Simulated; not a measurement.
Method: DFT PBE, scalar-relativistic, plane waves, PAW. All cells share a 420 eV cutoff and Γ-centred k meshes spaced about 0.3 Å⁻¹ or finer (0.25 for metals, 2π included). No spin polarisation in the final relaxations.

These are static total energies at zero pressure. All come from trial cells, and lower structures may exist.

Task: These unrelaxed guesses for ZnCdSe4S2 are each relaxed within their symmetry. Order them by the energy at which they end, lowest first.
A.

```cif
data_structure
_symmetry_space_group_name_H-M 'Pm'
_symmetry_Int_Tables_number 6
_cell_length_a 5.6000
_cell_length_b 3.8500
_cell_length_c 8.9000
_cell_angle_alpha 90.000
_cell_angle_beta 97.300
_cell_angle_gamma 90.000
_cell_volume 190.33
loop_
_atom_site_label
_atom_site_type_symbol
_atom_site_symmetry_multiplicity
_atom_site_Wyckoff_symbol
_atom_site_fract_x
_atom_site_fract_y
_atom_site_fract_z
_atom_site_occupancy
Zn1 Zn 1 a 0.28500 0.00000 0.65300 1
Cd1 Cd 1 b 0.71500 0.50000 0.34700 1
Se1 Se 1 a 0.47100 0.00000 0.17600 1
Se2 Se 1 a 0.88500 0.00000 0.16900 1
Se3 Se 1 b 0.52900 0.50000 0.82400 1
Se4 Se 1 b 0.11500 0.50000 0.83100 1
S1 S 1 a 0.76000 0.00000 0.55400 1
S2 S 1 b 0.24000 0.50000 0.44600 1
```

B.

```cif
data_structure
_symmetry_space_group_name_H-M 'P-4'
_symmetry_Int_Tables_number 81
_cell_length_a 6.7000
_cell_length_b 6.7000
_cell_length_c 4.2300
_cell_angle_alpha 90.000
_cell_angle_beta 90.000
_cell_angle_gamma 90.000
_cell_volume 189.88
loop_
_atom_site_label
_atom_site_type_symbol
_atom_site_symmetry_multiplicity
_atom_site_Wyckoff_symbol
_atom_site_fract_x
_atom_site_fract_y
_atom_site_fract_z
_atom_site_occupancy
Zn1 Zn 1 a 0.00000 0.00000 0.00000 1
Cd1 Cd 1 c 0.50000 0.50000 0.00000 1
Se1 Se 4 h 0.19500 0.69500 0.48000 1
S1 S 2 g 0.00000 0.50000 0.20000 1
```

C.

```cif
data_structure
_symmetry_space_group_name_H-M 'P-4m2'
_symmetry_Int_Tables_number 115
_cell_length_a 4.0000
_cell_length_b 4.0000
_cell_length_c 11.9000
_cell_angle_alpha 90.000
_cell_angle_beta 90.000
_cell_angle_gamma 90.000
_cell_volume 190.40
loop_
_atom_site_label
_atom_site_type_symbol
_atom_site_symmetry_multiplicity
_atom_site_Wyckoff_symbol
_atom_site_fract_x
_atom_site_fract_y
_atom_site_fract_z
_atom_site_occupancy
Zn1 Zn 1 a 0.00000 0.00000 0.00000 1
Cd1 Cd 1 b 0.50000 0.50000 0.00000 1
Se1 Se 2 g 0.00000 0.50000 0.12500 1
Se2 Se 2 f 0.50000 0.50000 0.60000 1
S1 S 2 e 0.00000 0.00000 0.59000 1
```

D.

```cif
data_structure
_symmetry_space_group_name_H-M 'P3m1'
_symmetry_Int_Tables_number 156
_cell_length_a 4.0000
_cell_length_b 4.0000
_cell_length_c 13.7000
_cell_angle_alpha 90.000
_cell_angle_beta 90.000
_cell_angle_gamma 120.000
_cell_volume 189.83
loop_
_atom_site_label
_atom_site_type_symbol
_atom_site_symmetry_multiplicity
_atom_site_Wyckoff_symbol
_atom_site_fract_x
_atom_site_fract_y
_atom_site_fract_z
_atom_site_occupancy
Zn1 Zn 1 b 0.33333 0.66667 0.23000 1
Cd1 Cd 1 a 0.00000 0.00000 0.00000 1
Se1 Se 1 c 0.66667 0.33333 0.91200 1
Se2 Se 1 a 0.00000 0.00000 0.67200 1
Se3 Se 1 b 0.33333 0.66667 0.78800 1
Se4 Se 1 c 0.66667 0.33333 0.55500 1
S1 S 1 b 0.33333 0.66667 0.40100 1
S2 S 1 a 0.00000 0.00000 0.18200 1
```

Result: A (ends in Pm, 0 meV/atom), C (ends in P-4m2, 18 meV/atom), B (ends in P-4, 38 meV/atom), D (ends in P3m1, 73 meV/atom).

Weakly bound directions are ill-defined at this level, which has no dispersion term (Pm, P-4m2, P-4, P3m1), and this can change margins and order among such cells. With atoms moved at random, P-4 came back. Without a clear test, and held by symmetry: Pm, P-4m2 and P3m1.

Some types were kept out of the candidates beforehand, so the set may lack a known form.

Time and hardware: 8 of the runs behind this (PBE cell relaxation; inputs of 8 atoms) took 1.7 to 27 min of wall time each (median 7.5 min), on 1 to 4 threads of Arm Neoverse N1. Launch command of the longest: `dft run input.yaml --threads 1 --pin off --max-ram 2560MiB --backend cpu --events-out ev --progress --plain --runs-dir out`. The hosts were shared with other jobs. The program was a development build.
